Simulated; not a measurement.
# BaBiClO2: one candidate structure, part 3 of 3

Where does BaBiClO2 go from the start given, CeInS2O type (P4/nmm, No. 129)?

DFT PBE, scalar-relativistic, plane waves, PAW.

## 4. The relaxation

The input, input.yaml:

```yaml
crystal:
  lattice:
    - [3.9212395742, 0.0, 0.0]
    - [0.0, 3.9212395742, 0.0]
    - [0.0, 0.0, 13.4162337497]
  atoms:
    - { symbol: Ba, position: [0.5, 0.0, 0.1798343956] }
    - { symbol: Ba, position: [0.0, 0.5, 0.8201656044] }
    - { symbol: Bi, position: [0.5, 0.0, 0.6072056074] }
    - { symbol: Bi, position: [0.0, 0.5, 0.3927943926] }
    - { symbol: Cl, position: [0.0, 0.0, 0.0] }
    - { symbol: Cl, position: [0.5, 0.5, 0.0] }
    - { symbol: O, position: [0.5, 0.0, 0.3926852908] }
    - { symbol: O, position: [0.0, 0.5, 0.6073147092] }
    - { symbol: O, position: [0.5, 0.0, 0.7628889405] }
    - { symbol: O, position: [0.0, 0.5, 0.2371110595] }
basis:
  ecutwfc: 420
kpoints:
  mp_grid: { grid: [10, 10, 4] }
hamiltonian:
  xc: pbe
scf:
  occupations: { method: gaussian, width: 0.1 }
output:
  forces: true
  stress: true
  eigenvalues: true
relax:
  adjacent_minimum: "off"
  f_tol: 0.01
  max_steps: 80
  cell: { stress_tol: 0.05 }
```

Launch:

```sh
> dft run input.yaml --threads 1 --pin off --max-ram 2560MiB --backend cpu --events-out ev --progress --plain --runs-dir out
```

The log of the run:

```text
Warning: RAYON_NUM_THREADS=1 ignored (pool sized by the plan → 1); use --threads N
Engine: dft, aarch64-unknown-linux-gnu
Pseudopotentials: kind: paw
Pseudopotential: Ba, paw, valence charge 10, recommended cutoff 420 eV (normal), Ba.paw
Pseudopotential: Bi, paw, valence charge 15, recommended cutoff 420 eV (normal), Bi.paw
Pseudopotential: Cl, paw, valence charge 7, recommended cutoff 420 eV (normal), Cl.paw
Pseudopotential: O, paw, valence charge 6, recommended cutoff 420 eV (normal), O.paw
Functional definition: PBE
  parameter kappa = 0.804
  parameter beta = 0.06672455060314922
  exchange = pbe_x(kappa = kappa, mu = beta*pi^2/3)
  correlation = pbe_c(beta = beta)
Crystal: 10 atoms, lattice volume = 206.290 Å³
Basis set: ecut = 420 eV, 4077 PW (Γ), exchange–correlation on 54×54×180 points (8 copies of the dense FFT grid, shifted against one another)
Bands: 54, of which v1, the nominal top of the filled ones, is band 44 counted from 1 (43 counted from 0)
Symmetry: 16 space group operations
Space group: P4/nmm (ITA 129), of the structure as read, at distance tolerance 5.9e-5 Å
k-points: 63 of 400
Non-local potential: Ba, projectors of the file, l = 0: 3, l = 1: 2, l = 2: 2, l = 3: 2
Non-local potential: Bi, projectors of the file, l = 0: 2, l = 1: 2, l = 2: 2, l = 3: 2
Non-local potential: Cl, projectors of the file, l = 0: 2, l = 1: 2, l = 2: 2
Non-local potential: O, projectors of the file, l = 0: 2, l = 1: 2, l = 2: 1
PAW form: soft (Blöchl's): semilocal exchange-correlation on the pseudo side does not see the compensation charge
PAW one-centre angular grid: Ba, 194 points (default); XC on 64 Gauss nodes
PAW one-centre angular grid: Bi, 590 points (default); XC on 64 Gauss nodes
PAW one-centre angular grid: Cl, 110 points (default); XC on 64 Gauss nodes
PAW one-centre angular grid: O, 110 points (default); XC on 64 Gauss nodes
Initial density: superposition of atomic densities (neutral atoms: chi_scale 0, normalization atom), corrected by the library's trained network
Initial wavefunctions: pseudopotential atomic-orbital guess
Functional: x = pbe(κ = 0.804, μ = 0.2195149727645171), c = pbe(β = 0.06672455060314922)
SCF iter   1: F=—  HF=-41126.050656 eV  |F-HF|=—  |Δ(HF+E_count)|=         —  Δρ=3.86e-3  dr2=4.32e-1  ethr=1.77e-3  ⟨swp⟩=8.9  Hψ=16575  notcnv=0  defer=20
preconditioner: auto → Kerker (q_TF=auto, 2.367 Å⁻¹)  [metal: Δε(μ)=0.083 eV  Ē_g=10.938 eV  σ=0.100 eV  W_gap=0.39  n_scr=50 (ndim 8)  ℏωp=20.7 eV  f_vac=0.001  D(μ)=2.37/eV (n_scr^D=6)]
SCF iter   2: F=—  HF=-41126.039221 eV  |F-HF|=—  |Δ(HF+E_count)|=   1.14e-2  Δρ=2.17e-3  dr2=1.98e-1  ethr=4.91e-4  ⟨swp⟩=1.0  Hψ=3969  notcnv=0  defer=30
SCF iter   3: F=—  HF=-41126.029111 eV  |F-HF|=—  |Δ(HF+E_count)|=   1.01e-2  Δρ=1.03e-3  dr2=1.32e-2  ethr=2.25e-4  ⟨swp⟩=1.0  Hψ=3252  notcnv=0  defer=30
SCF iter   4: F=—  HF=-41126.027464 eV  |F-HF|=—  |Δ(HF+E_count)|=   1.65e-3  Δρ=5.27e-4  dr2=4.20e-3  ethr=1.50e-5  ⟨swp⟩=2.3  Hψ=4354  notcnv=0  defer=30
SCF iter   5: F=—  HF=-41126.027130 eV  |F-HF|=—  |Δ(HF+E_count)|=   3.34e-4  Δρ=1.91e-4  dr2=2.95e-4  ethr=4.78e-6  ⟨swp⟩=1.0  Hψ=3255  notcnv=0  defer=30
SCF iter   6: F=—  HF=-41126.027138 eV  |F-HF|=—  |Δ(HF+E_count)|=   7.96e-6  Δρ=7.44e-5  dr2=3.90e-5  ethr=3.35e-7  ⟨swp⟩=2.3  Hψ=4660  notcnv=0  defer=30
SCF iter   7: F=—  HF=-41126.027361 eV  |F-HF|=—  |Δ(HF+E_count)|=   2.23e-4  Δρ=2.61e-5  dr2=6.22e-6  ethr=4.43e-8  ⟨swp⟩=2.0  Hψ=4474  notcnv=0  defer=41
SCF iter   8: F=—  HF=-41126.027361 eV  |F-HF|=—  |Δ(HF+E_count)|=   5.98e-7  Δρ=1.33e-5  dr2=1.57e-6  ethr=7.07e-9  ⟨swp⟩=2.0  Hψ=4400  notcnv=0  defer=41
SCF iter   9: F=—  HF=-41126.027361 eV  |F-HF|=—  |Δ(HF+E_count)|=   2.06e-8  Δρ=5.89e-6  dr2=1.83e-7  ethr=1.78e-9  ⟨swp⟩=2.1  Hψ=4362  notcnv=0  defer=41
SCF iter  10: F=-41126.027361 eV  HF=-41126.027361 eV  |F-HF|=7.28e-9  |Δ(HF+E_count)|=   1.17e-8  Δρ=1.92e-6  dr2=1.88e-8  ethr=1.14e-10  ⟨swp⟩=10.7  Hψ=15219  notcnv=0
SCF 1 converged in 10 iterations: F = -41126.027361 eV  dr2 = 1.88e-8
relax step   1: F+E_penalty+E_count = -41126.02736064 eV  Δ(F+E_penalty+E_count) = +0.000e0 eV  max|allowed force component| = 2.185e-1 eV/Å  Δτ_max = 0.0000 Å  P = -0.089 GPa  Ω = 206.290 Å³  (10 SCF iters, dr2 threshold 1.00e-7 eV, accepted)
[... from here on, the SCF cycles and remarks between the steps are left out ...]
relax step   2: F+E_penalty+E_count = -41126.01148960 eV  Δ(F+E_penalty+E_count) = +1.587e-2 eV  max|allowed force component| = 4.166e-1 eV/Å  Δτ_max = 0.1215 Å  P = +0.692 GPa  Ω = 203.403 Å³  energy of the carried Pulay correction = +4.454e-3 eV  (12 SCF iters, dr2 threshold 1.00e-6 eV, rejected (line search))
relax step   3: F+E_penalty+E_count = -41126.03929013 eV  Δ(F+E_penalty+E_count) = -1.193e-2 eV  max|allowed force component| = 1.086e-1 eV/Å  Δτ_max = 0.0469 Å  P = -0.088 GPa  Ω = 205.358 Å³  energy of the carried Pulay correction = +1.431e-3 eV  (13 SCF iters, accepted)
relax step   4: F+E_penalty+E_count = -41126.03832838 eV  Δ(F+E_penalty+E_count) = +9.618e-4 eV  max|allowed force component| = 1.433e-1 eV/Å  Δτ_max = 0.0398 Å  P = -0.049 GPa  Ω = 205.148 Å³  energy of the carried Pulay correction = +1.754e-3 eV  (10 SCF iters, dr2 threshold 7.37e-7 eV, rejected (line search))
relax step   5: F+E_penalty+E_count = -41126.04489442 eV  Δ(F+E_penalty+E_count) = -5.604e-3 eV  max|allowed force component| = 2.157e-2 eV/Å  Δτ_max = 0.0199 Å  P = +0.233 GPa  Ω = 204.269 Å³  energy of the carried Pulay correction = +3.111e-3 eV  (10 SCF iters, accepted)
relax step   6: F+E_penalty+E_count = -41126.04407656 eV  Δ(F+E_penalty+E_count) = +8.179e-4 eV  max|allowed force component| = 1.802e-2 eV/Å  Δτ_max = 0.0041 Å  P = -0.054 GPa  Ω = 205.145 Å³  energy of the carried Pulay correction = +1.759e-3 eV  (7 SCF iters, dr2 threshold 1.36e-7 eV, accepted)
relax step   7: F+E_penalty+E_count = -41126.04426952 eV  Δ(F+E_penalty+E_count) = -1.930e-4 eV  max|allowed force component| = 5.841e-2 eV/Å  Δτ_max = 0.0039 Å  P = -0.040 GPa  Ω = 204.884 Å³  energy of the carried Pulay correction = +2.161e-3 eV  (7 SCF iters, dr2 threshold 2.03e-8 eV, rejected (line search))
relax step   8: F+E_penalty+E_count = -41126.04446031 eV  Δ(F+E_penalty+E_count) = -3.838e-4 eV  max|allowed force component| = 2.657e-3 eV/Å  Δτ_max = 0.0022 Å  P = -0.003 GPa  Ω = 204.946 Å³  energy of the carried Pulay correction = +2.066e-3 eV  (9 SCF iters, accepted)
relax step   9: F+E_penalty+E_count = -41126.04255906 eV  Δ(F+E_penalty+E_count) = +1.901e-3 eV  max|allowed force component| = 2.648e-3 eV/Å  Δτ_max = 0.0000 Å  P = -0.019 GPa  Ω = 204.946 Å³  stress off target by 2.92e-2 GPa  SCF on the basis re-selected at this cell (its energy is not comparable with the rows above)  (6 SCF iters)
basis re-selected at this cell: Δ(F+E_penalty+E_count) = +1.901e-3 eV, ΔP = -0.016 GPa vs the last step (what re-selecting the basis moved, of the pressure what is left beyond the Pulay correction that the steps carried, after the strain that the cell walked since its last selection, with what the two solves' SCF thresholds leave and, on support functions, any second-order correction that the steps lacked; it is no measure of the basis error at this ecutwfc). This SCF's stress stands 2.92e-2 GPa from its target on what of the cell is left free (relax.cell.stress_tol is 5.00e-2 GPa) and its largest allowed force component is 2.65e-3 eV/Å (relax.f_tol is 1.00e-2 eV/Å): within both
SCF converged after 6 iterations
Free energy (F): -41126.042559 eV
Harris-Foulkes:  -41126.042559 eV  (|F-HF|=7.28e-12)
Internal energy: -41126.029589 eV  (E = F + TS)
E sigma→0 (E₀):  -41126.036074 eV
Entropy (-TS):   -0.012970 eV (-1.297 meV/atom)
Fermi energy:    9.189577 eV
--- Per-component energies (eV) ---
  E_band       = -270.731026
  E_kinetic    = 1955.953669
  E_local      = -5844.891441  (includes V_loc(G=0)·N_el)
  E_nonlocal   = 1489.036442
  E_hartree    = 2045.097330
  E_xc         = -1151.371681
  E_vxc        = -1184.036007  (∫ρ·V_xc dr)
  E_paw        = -33725.288994  (= ΣΔE_a)
  E_vpaw       = -776.996919  (= ΣTr[D̂ρ^β])
  E_aug_tail   = 0.008569  (compensation charges beyond the density's cutoff)
  E_ewald      = -5894.573483
  E_smearing   = -0.012970  (= −TS)
  E_closure    = 0.000000  (closes the sum)
  Σ components = -41126.042559   (vs F -41126.042559, Δ=0.00e0)
--- Forces (eV/Å), atoms counted from 1 ---
  atom   1  Ba     0.00000000     0.00000000     0.00005726
  atom   2  Ba    -0.00000000     0.00000000    -0.00005726
  atom   3  Bi     0.00000000     0.00000000    -0.00264751
  atom   4  Bi    -0.00000000    -0.00000000     0.00264751
  atom   5  Cl     0.00000000     0.00000000     0.00000000
  atom   6  Cl    -0.00000000    -0.00000000    -0.00000000
  atom   7  O      0.00000000    -0.00000000     0.00048394
  atom   8  O     -0.00000000     0.00000000    -0.00048394
  atom   9  O     -0.00000000    -0.00000000     0.00148685
  atom  10  O      0.00000000     0.00000000    -0.00148685
  max |Σ_I F_I| component: 7.81e-18 eV/Å
--- Stress (GPa, compression-positive) ---
       -0.029165       0.000000      -0.000000
        0.000000      -0.029165      -0.000000
       -0.000000      -0.000000       0.001879
  P = ⅓ Tr σ = -0.0188 GPa (-0.188 kbar)
--- Band table (eV; the first three rows and the last of 63) ---
  k-point 0: bands = ["-17.8141", "-17.8079", "-14.4648", "-14.4639", "-14.4562", "-14.4414", "-14.3844", "-14.3757", "-14.3290", "-14.3290", "-14.3066", "-14.3066", "-8.8389", "-8.7579", "-8.0125", "-7.8175", "-7.2946", "-4.3848", "-3.0621", "-2.7563", "-2.7563", "-2.7388", "-2.7388", "-2.5870", "-1.3735", "-1.0322", "4.2278", "4.5266", "4.5266", "4.7384", "5.3736", "5.3736", "5.7343", "5.7343", "5.9313", "6.4803", "6.7515", "6.7515", "6.7736", "6.7736", "6.8809", "7.0969", "8.9838", "8.9838", "11.2400", "11.4638", "11.8995", "12.2645", "12.4913", "12.4913", "12.9711", "12.9711", "13.3334", "13.7364"]
[... 3 lines left out ...]
--- Relaxed structure (8 steps of the walk, 5 accepted, 1 SCFs on fresh bases) ---
  F+E_penalty+E_count = -41126.04255906 eV   max|allowed force component| = 2.648e-3 eV/Å   (the final SCF, on the basis selected at the relaxed cell)
  cell:  # Å, volume = 204.9458 Å³
    - [3.9021547317052945, -9.58589503648505e-35, -3.6346492896569774e-34]
    - [-9.58589503648505e-35, 3.9021547317052945, -6.390596690990034e-34]
    - [-8.336006366241683e-34, -2.1864958104191735e-33, 13.459532648820174]
  atoms:
    - { symbol: Ba, position: [0.5, -1.680521469414705e-34, 0.18358196436198246] }
    - { symbol: Ba, position: [-7.50996162780305e-34, 0.5, 0.8164180356380176] }
    - { symbol: Bi, position: [0.5, 2.6874337965952115e-35, 0.6058889453542518] }
    - { symbol: Bi, position: [-4.180282375709368e-34, 0.5, 0.39411105464574847] }
    - { symbol: Cl, position: [2.6252050222049816e-33, 7.368739142797077e-35, 6.459849247883265e-35] }
    - { symbol: Cl, position: [0.5, 0.5, -9.330893358053605e-35] }
    - { symbol: O, position: [0.5, 2.687433796595207e-35, 0.3926440442680572] }
    - { symbol: O, position: [-1.1796933478435584e-33, 0.5, 0.6073559557319429] }
    - { symbol: O, position: [0.5, 2.840919217782165e-35, 0.7622764535654616] }
    - { symbol: O, position: [-2.8497695427755184e-34, 0.5, 0.23772354643453844] }
```

Run time: 6.7 min. Hardware: 1 thread of Arm Neoverse V2, shared host; peak memory 0.78 GiB.

Step by step:

```csv
step,energy from step 1 (eV/cell),largest force component (eV/Å),pressure (GPa),volume (Å³)
1,0.0000,0.2185,-0.09,206.29
2,0.0159,0.4166,0.69,203.40
3,-0.0119,0.1086,-0.09,205.36
4,-0.0110,0.1433,-0.05,205.15
5,-0.0175,0.0216,0.23,204.27
6,-0.0167,0.0180,-0.05,205.14
7,-0.0169,0.0584,-0.04,204.88
8,-0.0171,0.0027,0.00,204.95
9,-0.0152,0.0026,-0.02,204.95
```

Step 1 is the start. Step 9 repeats the geometry before it on a plane-wave basis chosen anew for that cell, so its energy need not be comparable with the rows above. Steps 2, 4, 7 were tried and not accepted.

|  | before | after | change |
| --- | --- | --- | --- |
| a (Å) | 3.921 | 3.902 | -0.5 % |
| b (Å) | 3.921 | 3.902 | -0.5 % |
| c (Å) | 13.416 | 13.460 | +0.3 % |
| volume (Å³/atom) | 20.63 | 20.49 | -0.7 % |
| shortest distance (Å) | 2.089 | 2.105 | +0.8 % |
| space group (0.01 Å) | P4/nmm | P4/nmm | same |

The run keeps the 16 symmetry operations of the start, so it could not have lowered the symmetry.

## 5. Results

What follows sums up all 3 parts. Changes of volume or cell count from the first structure of part 1.

Formation energies count from the elements, computed with the same settings in runs not shown here.

| quantity | value |
| --- | --- |
| cell | a = 3.902 Å, b = 3.902 Å, c = 13.460 Å, α = 90.00°, β = 90.00°, γ = 90.00° |
| space group | P4/nmm (No. 129) |
| volume | 20.49 Å³/atom |
| gap on the mesh | none (metal) |
| formation energy from the elements | -1.510 eV/atom |

**Reading.** The space group stayed P4/nmm, and from the first guess the volume went from 22.89 to 20.49 Å³/atom. With -1.51 eV/atom it lies under the elements, which doesn't yet make it stable against other compounds of them. These runs have no spin-orbit coupling; with Bi it would split and shift bands.

The gaps are Kohn-Sham values of a semilocal functional, not quasiparticle or optical gaps. Such gaps usually fall short of the measured ones; spin-orbit coupling, left out here, narrows gaps with Bi, so the two errors partly cancel.
